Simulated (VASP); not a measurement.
# Zn2SnN2 (R3m) in VASP: notebook

Runs on Zn2SnN2. Level: PBE. Tasks: relaxation of cell and atoms.

All numbers are computed with VASP 6.6.1; they aren't measurements. Logs are shortened: lines on timing, memory, paths and dates and some standing lists are left out, and cuts for length are marked.

## 1. The crystal as given

It takes space group R3m (No. 160, trigonal). Conventional cell: a = 4.689 Å, b = 4.689 Å, c = 13.140 Å, α = 90.00°, β = 90.00°, γ = 120.00°. Around Zn (site symmetry 3m) lie 1 Zn at 2.36 Å and 1 Sn at 2.61 Å and 3 N at 2.71 Å. Around Zn (site symmetry 3m) lie 1 Zn at 2.36 Å. Around Sn (site symmetry 3m) lie 1 N at 1.87 Å. Around N (site symmetry 3m) lie 3 Sn at 2.78 Å and 7 Zn at 2.94 to 3.17 Å and 4 N at 2.98 to 3.13 Å. N (site symmetry 3m) is surrounded by 1 Sn at 1.87 Å.

The cell was built by a generator and needn't be a form met in nature.

## 2. Relaxation of cell and atoms, PBE

Contents of INCAR:

```
SYSTEM = Zn2SnN2
ALGO = Fast
EDIFF = 1E-4
EDIFFG = -0.08
ENCUT = 520
GGA = PE
IBRION = 2
ISIF = 3
ISMEAR = 0
LASPH = .TRUE.
LCHARG = .FALSE.
LREAL = .FALSE.
LWAVE = .FALSE.
NELM = 60
NSW = 24
PREC = Normal
SIGMA = 0.15
```

Contents of KPOINTS:

```
k-points
0
G
  4 4 4
  0 0 0
```

Contents of POSCAR:

```
Zn2SnN2
1.0
    2.3445360900      1.3536185400      4.3799098000
   -2.3445360900      1.3536185400      4.3799098000
    0.0000000000     -2.7072370800      4.3799098000
Zn Sn N
2 1 2
Direct
    0.9138650900      0.9138650900      0.9138650900
    0.7341441500      0.7341441500      0.7341441500
    0.1122436800      0.1122436800      0.1122436800
    0.4929754800      0.4929754800      0.4929754800
    0.2544722900      0.2544722900      0.2544722900
```

Potentials or basis: VASP PAW PBE potentials, release 64 (Zn, Sn_d, N).

Command:

```
$ cat potpaw_PBE.64/Zn/POTCAR potpaw_PBE.64/Sn_d/POTCAR potpaw_PBE.64/N/POTCAR > POTCAR
$ mpirun -np 1 vasp_std > vasp.out
```

OUTCAR:

```text
SYSTEM = Zn2SnN2
   EDIFF = 1E-4
   EDIFFG = -0.08
   ENCUT = 520
   GGA = PE
   IBRION = 2
   ISIF = 3
   ISMEAR = 0
   LASPH = .TRUE.
   LREAL = .FALSE.
   NELM = 60
   NSW = 24
   PREC = Normal

 ion  position               nearest neighbor table
   1  0.914  0.914  0.914-   2 2.36   3 2.61   3 3.24   3 3.24   3 3.24
   2  0.734  0.734  0.734-   1 2.36   3 2.77   3 2.77   3 2.77
   3  0.112  0.112  0.112-   5 1.87   1 2.61   2 2.77   2 2.77   2 2.77   1 3.24   1 3.24   1 3.24

   4  0.493  0.493  0.493-
   5  0.254  0.254  0.254-   3 1.87

  LATTYP: Found a trigonal (rhomboedric) cell.
 ALAT       =     5.1490525813
 COS(alpha) =     0.5853428230

  Lattice vectors:

 A1 = (   2.3445360900,   1.3536185400,   4.3799098000)
 A2 = (  -2.3445360900,   1.3536185400,   4.3799098000)
 A3 = (   0.0000000000,  -2.7072370800,   4.3799098000)

Analysis of symmetry for initial positions (statically):
=====================================================================
 Subroutine PRICEL returns:
 Original cell was already a primitive cell.

 Routine SETGRP: Setting up the symmetry group for a
 trigonal (rhombohedral) supercell.

 Subroutine GETGRP returns: Found  6 space group operations
 (whereof  6 operations were pure point group operations)
 out of a pool of 12 trial point group operations.

The static configuration has the point symmetry C_3v.

Analysis of symmetry for dynamics (positions and initial velocities):
=====================================================================
 Subroutine PRICEL returns:
 Original cell was already a primitive cell.

 Routine SETGRP: Setting up the symmetry group for a
 trigonal (rhombohedral) supercell.

 Subroutine GETGRP returns: Found  6 space group operations
 (whereof  6 operations were pure point group operations)
 out of a pool of 12 trial point group operations.

The dynamic configuration has the point symmetry C_3v.

 Subroutine INISYM returns: Found  6 space group operations
 (whereof  6 operations are pure point group operations),
 and found     1 'primitive' translations

----------------------------------------------------------------------------------------

                                     Primitive cell

  volume of cell :      83.4007

  direct lattice vectors                    reciprocal lattice vectors
     2.344536090  1.353618540  4.379909800     0.213261806  0.123126761  0.076105068
    -2.344536090  1.353618540  4.379909800    -0.213261806  0.123126761  0.076105068
[... 101 lines left out ...]
  Fermi-wavevector in a.u.,A,eV,Ry     =   1.361754  2.573342 25.230294  1.854374
  Thomas-Fermi vector in A             =   2.488303
   LORBIT       =      0    0 simple, 1 ext, 2 COOP (PROOUT), +10 PAW based schemes
   GGA     = PE    functional components
   LHFCALC =     F    Hartree Fock is set to
   AEXX    =    0.0000 exact exchange contribution
   IVDW    =     0    specifies the selected vdW correction
   LEPSILON=     F    determine dielectric tensor
   LRPA    =     F    only Hartree local field effects (RPA)
 conjugate gradient relaxation of ions
 non-spin polarized calculation
 RMM-DIIS sequential band-by-band and
 Gauss-broadening in eV      SIGMA  =   0.15
  energy-cutoff  :      520.00
  volume of cell :       83.40
 maximum number of plane-waves:      2266
   NGX = 19   NGY = 19   NGZ = 19

--------------------------------------- Ionic step        1  -------------------------------------------

 number of electron      47.9999964 magnetization

 Free energy of the ion-electron system (eV)
  ---------------------------------------------------
  ext. energy  EPLUGINS =         0.00000000
  ---------------------------------------------------
  free energy    TOTEN  =       -14.75664124 eV

  energy without entropy =      -14.71094158  energy(sigma->0) =      -14.73379141

------------------------ aborting loop because EDIFF is reached ----------------------------------------

  FORCE on cell =-STRESS in cart. coord.  units (eV):
  Direction    XX          YY          ZZ          XY          YZ          ZX
  --------------------------------------------------------------------------------------
  -------------------------------------------------------------------------------------
  Total       -4.9644589     -4.9644589      9.3959642      0.0000000     -0.0000000      0.0000000
  in kB      -95.3702385    -95.3702382    180.5021176      0.0000000     -0.0000000      0.0000000
  external PRESSURE =      -3.4127864 kB  Pullay stress =       0.0000000 kB
[... 65 lines left out ...]
--------------------------------------- Ionic step        3  -------------------------------------------

 number of electron      48.0000004 magnetization

 E-fermi :   3.3666     XC(G=0): -10.5185

 val. band max:        3.3405004295   @ k =  -0.2500   0.2500   0.2500
 cond. band min:       3.4324030827   @ k =   0.2500   0.2500  -0.0000
 fundamental gap:      0.0919026532
 Fermi energy:         3.3665579009

 k-point     1 :       0.0000    0.0000    0.0000
  band No.  band energies     occupation
      1     -17.8677      2.00000
      2     -17.8677      2.00000
      3     -17.7886      2.00000
      4     -17.7217      2.00000
      5     -17.7217      2.00000
      6     -10.2623      2.00000
[... 424 lines left out ...]
  FREE ENERGIE OF THE ION-ELECTRON SYSTEM (eV)
  ---------------------------------------------------
  free  energy   TOTEN  =       -15.3851740877 eV

  energy  without entropy=      -15.3510332098  energy(sigma->0) =      -15.36810365

[... ionic steps 4 to 20 ...]

--------------------------------------- Ionic step       21  -------------------------------------------

 number of electron      48.0000101 magnetization

------------------------ aborting loop because EDIFF is reached ----------------------------------------
[... 73 lines left out ...]
--------------------------------------- Ionic step       23  -------------------------------------------

 number of electron      48.0000132 magnetization

 Free energy of the ion-electron system (eV)
  ---------------------------------------------------
  ext. energy  EPLUGINS =         0.00000000
  ---------------------------------------------------
  free energy    TOTEN  =       -19.31172735 eV

  energy without entropy =      -19.30138545  energy(sigma->0) =      -19.30655640

 E-fermi :   5.6458     XC(G=0): -11.4016

 val. band max:        5.6361770637   @ k =  -0.2500   0.2500   0.0000
 cond. band min:       5.8838707796   @ k =   0.5000   0.5000  -0.0000
 fundamental gap:      0.2476937160
 Fermi energy:         5.6457794813

 k-point     1 :       0.0000    0.0000    0.0000
  band No.  band energies     occupation
      1     -16.1629      2.00000
      2     -16.0902      2.00000
      3     -16.0902      2.00000
      4     -15.9586      2.00000
      5     -15.9586      2.00000
      6     -10.3963      2.00000
[... 424 lines left out ...]
  FREE ENERGIE OF THE ION-ELECTRON SYSTEM (eV)
  ---------------------------------------------------
  free  energy   TOTEN  =       -19.3117273460 eV

  energy  without entropy=      -19.3013854537  energy(sigma->0) =      -19.30655640

 reached required accuracy - stopping structural energy minimisation
```

It took 3.8 min on 1 thread of Intel Xeon 6975P-C (Granite Rapids), shared host; peak memory 0.2 GiB.

What came out:

| Property | Result |
| --- | --- |
| Free energy | -19.3117 eV |
| Relaxed volume | 13.65 Å³/atom |
| Relaxed cell | a = 6.434 Å, b = 6.434 Å, c = 6.434 Å, α = 32.47°, β = 32.47°, γ = 32.47° |
| Space group after relaxing (to 0.05 Å) | R3m (No. 160) |
| Energy gained by relaxing | 911.0 meV/atom |
| Ionic steps | 23 |
| Pressure after relaxing | 0.2 GPa |
| Largest force after relaxing | 0.055 eV/Å |
| Band gap on the k mesh | none (metal or under the smearing width) |

Forces in eV/Å, atoms in the order of the input:
```
Zn   0.000  0.000  0.012
Zn   0.000  0.000 -0.037
Sn   0.000  0.000  0.055
N    0.000  0.000 -0.030
N    0.000  0.000  0.000
```

Stress tensor (GPa, compression positive):
```
0.02 0.00 0.00
0.00 0.02 0.00
0.00 0.00 0.45
```

Step by step:
| step | energy change (eV) | largest force (eV/Å) | pressure (GPa) | volume (Å³) |
| --- | --- | --- | --- | --- |
| 1 | 0.0000 | 3.8323 | -0.34 | 83.40 |
| 2 | -0.5587 | 3.2916 | -9.28 | 82.46 |
| 3 | -0.6285 | 2.5343 | -8.00 | 82.94 |
| 4 | -1.5014 | 2.4921 | -3.13 | 73.69 |
| 5 | -1.8631 | 2.8670 | 7.19 | 66.24 |
| 6 | -1.8598 | 3.6236 | 14.87 | 62.78 |
| 7 | -2.3024 | 3.7945 | 16.33 | 61.65 |
| 8 | -3.2306 | 2.6824 | 29.09 | 57.78 |
| 9 | -4.1888 | 1.0766 | 12.69 | 62.79 |
| 10 | -4.3982 | 0.6410 | -1.89 | 70.76 |
| 11 | -4.4638 | 0.6034 | 1.60 | 68.25 |
| 12 | -4.4648 | 0.5910 | 2.36 | 67.89 |
| 13 | -4.4937 | 0.5400 | 0.89 | 68.26 |
| 14 | -4.5116 | 0.4908 | -0.29 | 68.67 |
| 15 | -4.5047 | 0.4153 | -1.48 | 69.47 |
| 16 | -4.5154 | 0.4751 | -0.98 | 68.97 |
| 17 | -4.5283 | 0.3627 | -0.37 | 68.62 |
| 18 | -4.5442 | 0.1954 | 0.72 | 67.81 |
| 19 | -4.5450 | 0.1750 | 1.47 | 67.53 |
| 20 | -4.5529 | 0.1934 | -0.58 | 68.29 |
| 21 | -4.5528 | 0.1231 | 0.08 | 68.24 |
| 22 | -4.5529 | 0.1596 | -0.04 | 68.27 |
| 23 | -4.5551 | 0.0553 | 0.16 | 68.26 |

Final structure:
```
Zn Sn N
1.0
     1.79891    1.03860    6.08956
    -1.79891    1.03860    6.08956
     0.00000   -2.07720    6.08956
Zn Sn N
2 1 2
Cartesian
  0.0000 0.0000 17.0502
  0.0000 0.0000 12.4751
  0.0000 0.0000 2.4660
  0.0000 0.0000 8.9489
  0.0000 0.0000 4.8723
```

Caveat: the k mesh is coarse (spacing up to 0.40 Å⁻¹), so the values aren't converged; the volume moved by over 15 % at a fixed basis, so the end points are rough; the relaxation stopped at a loose force limit of 0.08 eV/Å, so its end isn't a converged minimum.

## 3. Relaxation of cell and atoms, PBE

This run uses another cell than the first one, of 14.22 Å³/atom, 0.853 times its volume.

INCAR is that of step 2.

KPOINTS is that of step 2.

Contents of POSCAR:

```
Zn2SnN2
1.0
    0.0000000000      2.5482367700      5.5322054800
    2.5224086400      0.0000000000      5.5322054800
    2.5224086400      2.5482367700      0.0000000000
Zn Sn N
2 1 2
Direct
    0.7500000000      0.7500000000      0.7500000000
    0.2500000000      0.2500000000      0.2500000000
    0.0000000000      0.0000000000      0.0000000000
    0.3632000100      0.3632000100      0.6367999900
    0.6367999900      0.6367999900      0.3632000100
```

Potentials or basis: VASP PAW PBE potentials, release 64 (Zn, Sn_d, N).

Command:

```
$ cat potpaw_PBE.64/Zn/POTCAR potpaw_PBE.64/Sn_d/POTCAR potpaw_PBE.64/N/POTCAR > POTCAR
$ mpirun -np 1 vasp_std > vasp.out
```

It took 43 s on 1 thread of Intel Xeon 6975P-C (Granite Rapids), shared host; peak memory 0.18 GiB.

Results (log left out):

```yaml
Free_energy: -19.6617 eV
Relaxed_volume: 14.12 Å³/atom
Relaxed_cell: a = 6.077 Å, b = 6.077 Å, c = 3.574 Å, α = 72.90°, β = 72.90°, γ = 34.20°
Space_group_after_relaxing_to_0.05_Å: I4/mmm (No. 139)
Energy_gained_by_relaxing: 18.1 meV/atom
Ionic_steps: 6
Pressure_after_relaxing: 0.0 GPa
Largest_force_after_relaxing: 0.019 eV/Å
Band_gap_on_the_k_mesh: 0.20 eV, indirect (least direct gap 0.30 eV)
```

Forces in eV/Å, atoms in the order of the input:
```
Zn   0.000  0.000  0.000
Zn   0.000  0.000  0.000
Sn   0.000  0.000  0.000
N    0.000  0.000  0.019
N    0.000  0.000 -0.019
```

Stress tensor (GPa, compression positive):
```
 0.03  0.00  0.00
 0.00  0.06  0.00
 0.00  0.00 -0.13
```

The path:
| step | energy change (eV) | largest force (eV/Å) | pressure (GPa) | volume (Å³) |
| --- | --- | --- | --- | --- |
| 1 | 0.0000 | 0.8256 | -3.39 | 71.12 |
| 2 | -0.0513 | 0.2678 | 2.40 | 68.07 |
| 3 | -0.0539 | 0.3769 | 1.55 | 68.57 |
| 4 | -0.0751 | 0.2167 | 0.67 | 69.29 |
| 5 | -0.0833 | 0.1415 | 0.53 | 69.72 |
| 6 | -0.0903 | 0.0185 | -0.02 | 70.58 |

Final structure:
```xyz
5
Lattice="0.0000 2.5271 5.5268 2.5267 0.0000 5.5268 2.5267 2.5271 0.0000" Properties=species:S:1:pos:R:3 pbc="T T T"
Zn    3.7901    3.7907    8.2903
Zn    1.2634    1.2636    2.7634
Sn    2.5267    2.5271   11.0537
N     2.5267    2.5271    3.9119
N     2.5267    2.5271    7.1418
```

Levels at points of the mesh, in eV from the valence-band top:
```csv
k point,band 20,band 21,band 22,band 23,band 24,band 25,band 26,band 27,band 28
"(0.00, 0.00, 0.00)",-2.45,-2.45,-0.89,-0.56,-0.56,1.26,4.10,4.99,5.29
"(0.50, 0.00, 0.00)",-2.99,-2.27,-0.91,-0.81,-0.09,0.90,3.10,4.03,4.69
"(0.50, 0.50, 0.00)",-2.76,-2.76,-0.30,-0.10,-0.10,0.20,4.28,4.67,4.94
"(0.50, 0.00, 0.50)",-3.76,-3.73,-2.58,-2.40,-2.29,1.07,1.45,2.25,5.24
"(0.00, 0.50, 0.50)",-3.76,-3.74,-2.58,-2.40,-2.28,1.08,1.45,2.25,5.23
```

Caveat: the k mesh is coarse (spacing up to 0.46 Å⁻¹), so the values aren't converged; spin-orbit coupling is left out, which moves the levels of the heavy elements; the relaxation stopped at a loose force limit of 0.08 eV/Å, so its end isn't a converged minimum.

## 4. Relaxation of cell and atoms, PBE

This run uses another cell than the first one, of 14.79 Å³/atom, 0.886 times its volume.

INCAR is that of step 3.

Contents of KPOINTS:

```
k-points
0
G
  5 5 5
  0 0 0
```

Contents of POSCAR:

```
Zn2SnN2
1.0
   -1.8500000000      1.8500000000      5.4000000000
    1.8500000000     -1.8500000000      5.4000000000
    1.8500000000      1.8500000000     -5.4000000000
Zn Sn N
2 1 2
Direct
    0.2500000000      0.7500000000      0.5000000000
    0.7500000000      0.2500000000      0.5000000000
    0.0000000000      0.0000000000      0.0000000000
    0.3450000000      0.3450000000      0.0000000000
    0.6550000000      0.6550000000      0.0000000000
```

Command:

```
$ cat potpaw_PBE.64/Zn/POTCAR potpaw_PBE.64/Sn_d/POTCAR potpaw_PBE.64/N/POTCAR > POTCAR
$ mpirun -np 1 vasp_std > vasp.out
```

Wall time 96 s (1 thread of Intel Xeon 6975P-C (Granite Rapids), shared host); peak memory 0.23 GiB.

The run converged. Its results:

| Property | Result |
| --- | --- |
| Free energy | -19.6826 eV |
| Relaxed volume | 14.26 Å³/atom |
| Relaxed cell | a = 6.126 Å, b = 6.126 Å, c = 6.126 Å, α = 146.07°, β = 146.07°, γ = 48.74° |
| Space group after relaxing (to 0.05 Å) | I4/mmm (No. 139) |
| Energy gained by relaxing | 18.1 meV/atom |
| Ionic steps | 11 |
| Pressure after relaxing | -0.3 GPa |
| Largest force after relaxing | 0.030 eV/Å |
| Band gap on the k mesh | 0.31 eV, indirect (least direct gap 0.48 eV) |

Forces in eV/Å, atoms in the order of the input:
```
Zn   0.000  0.000  0.000
Zn   0.000  0.000  0.000
Sn   0.000  0.000  0.000
N    0.000  0.000  0.030
N    0.000  0.000 -0.030
```

Stress tensor (GPa, compression positive):
```
-0.16  0.00  0.00
 0.00 -0.16  0.00
 0.00  0.00 -0.42
```

Step by step:
| step | energy change (eV) | largest force (eV/Å) | pressure (GPa) | volume (Å³) |
| --- | --- | --- | --- | --- |
| 1 | 0.0000 | 0.1949 | -2.66 | 73.93 |
| 2 | -0.0339 | 0.4699 | 1.18 | 71.33 |
| 3 | -0.0337 | 0.4856 | 2.51 | 71.17 |
| 4 | -0.0339 | 0.4812 | 0.89 | 71.27 |
| 5 | -0.0338 | 0.4809 | 1.43 | 71.22 |
| 6 | -0.0675 | 0.3590 | 1.24 | 71.06 |
| 7 | -0.0852 | 0.0041 | 0.97 | 70.66 |
| 8 | -0.0886 | 0.1280 | 0.55 | 70.80 |
| 9 | -0.0887 | 0.1053 | 0.70 | 70.78 |
| 10 | -0.0898 | 0.0213 | -0.94 | 71.63 |
| 11 | -0.0907 | 0.0301 | -0.25 | 71.31 |

Final structure:
```cif
data_structure
_symmetry_space_group_name_H-M 'P 1'
_symmetry_Int_Tables_number 1
_cell_length_a 6.1262
_cell_length_b 6.1262
_cell_length_c 6.1262
_cell_angle_alpha 146.074
_cell_angle_beta 146.074
_cell_angle_gamma 48.736
_cell_volume 71.31
loop_
_atom_site_label
_atom_site_type_symbol
_atom_site_fract_x
_atom_site_fract_y
_atom_site_fract_z
_atom_site_occupancy
Zn1 Zn 0.25000 0.75000 0.50000 1
Zn2 Zn 0.75000 0.25000 0.50000 1
Sn1 Sn 0.00000 0.00000 0.00000 1
N1 N 0.35280 0.35280 0.00000 1
N2 N 0.64720 0.64720 0.00000 1
```

Levels at points of the mesh, in eV from the valence-band top:
```tsv
k point	band 21	band 22	band 23	band 24	band 25	band 26	band 27	band 28
(0.00, 0.00, 0.00)	-2.46	-0.94	-0.56	-0.56	1.24	4.00	4.90	4.90
```

Caveat: the k mesh is coarse (spacing up to 0.48 Å⁻¹), so the values aren't converged; spin-orbit coupling is left out, which moves the levels of the heavy elements; an odd mesh through Γ misses points on the zone boundary, where band edges often lie; the relaxation stopped at a loose force limit of 0.08 eV/Å, so its end isn't a converged minimum.
